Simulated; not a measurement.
input.yaml

```yaml
crystal:
  lattice:
    - [-1.8962305924, 1.8962305924, 1.8962305924]
    - [1.8962305924, -1.8962305924, 1.8962305924]
    - [1.8962305924, 1.8962305924, -1.8962305924]
  atoms:
    - { symbol: Tl, position: [0.0, 0.0, 0.0] }
hamiltonian:
  xc: lda
  pseudopotentials:
    kind: paw_fr
    paw:
      Tl: "pseudopotentials/Tl.paw"
basis:
  ecutwfc: 420
  fft_grid_basis: typed
kpoints:
  mp_grid: { grid: [12, 12, 12], shift: [0, 0, 0] }
magnetization:
  noncollinear: true
  spin_orbit: true
scf:
  occupations: { method: fermi_dirac, width: 0.1 }
output:
  write_density: true
  write_potential: true
  elf: true
  volumetric_format: npy
```

Output

```
Warning: the record states the generating functional pbe (its physics header spells it `PBE`), which answers neither for hamiltonian.xc's functional nor for the lda family's — results may be inconsistent (PPs are generated against a specific XC)
Engine: dft, x86_64-unknown-linux-gnu
Pseudopotentials: kind: paw_fr
Pseudopotential: Tl, paw_fr, valence charge 13, recommended cutoff 420 eV (normal) 
Functional definition: SPW92
  exchange = slater_x
  correlation = pw_c
non-collinear run that drives no moment, with spin-orbit: no starting moment large enough to seed its density (crystal.atoms[].spin), no starting occupations that ask for one, no magnetisation constraint and no magnetic field, so the semilocal B_xc is pinned to zero
Crystal: 1 atoms, lattice volume = 27.273 Å³
Basis set: ecut = 420 eV, 555 PW (Γ)
Bands: 22, of which v1, the nominal top of the filled ones, is band 13 counted from 1 (12 counted from 0)
Symmetry: 48 space group operations + 48 with time reversal
Magnetic group: BNS 229.141 (UNI 1643), of the structure as read, at distance tolerance 3.0e-5 Å
k-points: 72 of 1728
Projection manifold: j_resolved (fully-relativistic pseudo-atomic orbitals)
Non-local potential: Tl, projectors of the file, l = 0: 2, l = 1: 4, l = 2: 4, l = 3: 2
PAW form: soft (Blöchl's): semilocal exchange-correlation on the pseudo side does not see the compensation charge
PAW frozen core: Tl, regenerated for the run's functional, and the local potential with it (the file was generated under x = pbe(κ = 0.804, μ = 0.2195149727645171), c = pbe(β = 0.06672455060314922))
PAW one-centre angular grid: Tl, 590 points (default); XC on 64 Gauss nodes
Initial density: superposition of atomic densities (chi_scale 0.1, normalization cell)
Initial wavefunctions: pseudopotential atomic-orbital guess
Functional: x = slater, c = lda
SCF iter   1: F=—  HF=-11180.792828 eV  |F-HF|=—  |Δ(HF+E_count)|=         —  Δρ=1.70e-2  dr2=1.03e-1  dr2_m=0.00e0 (ungated)  ethr=3.10e-3  |M|=0.00e0 ∫|m|=0.00e0 μB  |m|>n=0.0e0 m-floor=0.0e0 τ_xc=0.0e0  β_m=0.30  ⟨swp⟩=9.7  Hψ=5091  notcnv=0  defer=16
spin=Noncollinear: Kerker preconditioning applied to the charge; magnetization (m_x, m_y, m_z) channels mix plain (no charge-response kernel on spin).
SCF iter   2: F=—  HF=-11180.766259 eV  |F-HF|=—  |Δ(HF+E_count)|=   2.66e-2  Δρ=1.16e-2  dr2=4.94e-2  dr2_m=0.00e0 (ungated)  ethr=7.92e-4  |M|=0.00e0 ∫|m|=0.00e0 μB  |m|>n=0.0e0 m-floor=0.0e0 τ_xc=0.0e0  β_m=0.60  ⟨swp⟩=1.0  Hψ=1081  notcnv=0  defer=36
SCF iter   3: F=—  HF=-11180.746568 eV  |F-HF|=—  |Δ(HF+E_count)|=   1.97e-2  Δρ=2.72e-3  dr2=1.29e-3  dr2_m=0.00e0 (ungated)  ethr=3.80e-4  |M|=0.00e0 ∫|m|=0.00e0 μB  |m|>n=0.0e0 m-floor=0.0e0 τ_xc=0.0e0  β_m=0.80  ⟨swp⟩=2.0  Hψ=1352  notcnv=0  defer=40
SCF iter   4: F=—  HF=-11180.746391 eV  |F-HF|=—  |Δ(HF+E_count)|=   1.77e-4  Δρ=3.47e-4  dr2=4.58e-5  dr2_m=0.00e0 (ungated)  ethr=9.89e-6  |M|=0.00e0 ∫|m|=0.00e0 μB  |m|>n=0.0e0 m-floor=0.0e0 τ_xc=0.0e0  β_m=0.85  ⟨swp⟩=2.1  Hψ=1343  notcnv=0  defer=176
SCF iter   5: F=—  HF=-11180.746387 eV  |F-HF|=—  |Δ(HF+E_count)|=   4.04e-6  Δρ=1.11e-4  dr2=2.89e-6  dr2_m=0.00e0 (ungated)  ethr=3.52e-7  |M|=0.00e0 ∫|m|=0.00e0 μB  |m|>n=0.0e0 m-floor=0.0e0 τ_xc=0.0e0  β_m=0.92  ⟨swp⟩=3.0  Hψ=1163  notcnv=0  defer=184
SCF iter   6: F=-11180.746388 eV  HF=-11180.746388 eV  |F-HF|=2.72e-8  |Δ(HF+E_count)|=   1.10e-6  Δρ=1.48e-5  dr2=5.65e-8  dr2_m=0.00e0 (ungated)  ethr=7.69e-10  |M|=0.00e0 ∫|m|=0.00e0 μB  |m|>n=0.0e0 m-floor=0.0e0 τ_xc=0.0e0  ⟨swp⟩=5.5  Hψ=2976  notcnv=0
SCF 1 converged in 6 iterations: F = -11180.746388 eV  dr2 = 5.65e-8
SCF converged after 6 iterations
Magnetization: |M| = 0.0000 μB,  M = (+0.0000, +0.0000, +0.0000) μB
Absolute magnetization: 0.0000 μB (∫|m|)
  site 0: m = (+0.0000, +0.0000, +0.0000) μB, |m| = 0.0000 μB  (R = 1.35 Å)
Free energy (F): -11180.746388 eV
Harris-Foulkes:  -11180.746388 eV  (|F-HF|=2.72e-8)
Internal energy: -11180.728678 eV  (E = F + TS)
E sigma→0 (E₀):  -11180.737533 eV
Entropy (-TS):   -0.017711 eV (-17.711 meV/atom)
Fermi energy:    10.490427 eV
--- Per-component energies (eV) ---
  E_band       = 12.084154
  E_kinetic    = 334.357939
  E_local      = -847.344711  (includes V_loc(G=0)·N_el)
  E_nonlocal   = 320.588813
  E_hartree    = 311.451215
  E_xc         = -229.064077
  E_vxc        = -143.532911  (∫ρ·V_xc dr)
  E_paw        = -9902.999409  (= ΣΔE_a)
  E_vpaw       = -274.890237  (= ΣTr[D̂ρ^β])
  E_aug_tail   = 0.000031  (compensation charges beyond the density's cutoff)
  E_ewald      = -1167.608586
  E_core_change = -0.109893  (= ΣΔE_core)
  E_smearing   = -0.017711  (= −TS)
  E_closure    = -0.000000  (closes the sum)
  Σ components = -11180.746388   (vs F -11180.746388, Δ=0.00e0)
--- Band table (eV; the first three rows and the last of 72) ---
  k-point 0: bands = ["-2.0576", "-2.0576", "-2.0576", "-2.0576", "-0.0679", "-0.0679", "0.2793", "0.2793", "0.2793", "0.2793", "0.3217", "0.3217", "19.3778", "19.3778", "23.0042", "23.0042", "23.0042", "23.0042", "23.1976", "23.1976", "23.2008", "23.2008"]
  k-point 1: bands = ["-2.0561", "-2.0561", "-2.0442", "-2.0442", "-0.0528", "-0.0528", "0.2595", "0.2595", "0.2930", "0.2930", "0.4910", "0.4910", "18.7284", "18.7284", "21.4973", "21.4973", "22.3443", "22.3443", "22.7993", "22.7993", "23.1105", "23.1105"]
  k-point 2: bands = ["-2.0538", "-2.0538", "-2.0147", "-2.0147", "-0.0158", "-0.0158", "0.2054", "0.2054", "0.3349", "0.3349", "1.0123", "1.0123", "16.7464", "16.7464", "19.6292", "19.6292", "21.0723", "21.0723", "22.2092", "22.2092", "22.9110", "22.9110"]
  k-point 71: bands = ["-2.0004", "-2.0004", "-2.0004", "-2.0004", "0.1774", "0.1774", "0.1774", "0.1774", "0.7468", "0.7468", "9.3723", "9.3723", "10.7918", "10.7918", "12.6254", "12.6254", "12.6254", "12.6254", "17.5131", "17.5131", "17.5131", "17.5131"]
```

Timing: the run behind this took 2.1 s on 2 threads of Intel Xeon 6975P-C (Granite Rapids). The host was shared, so the time is rough. The program was a development build.
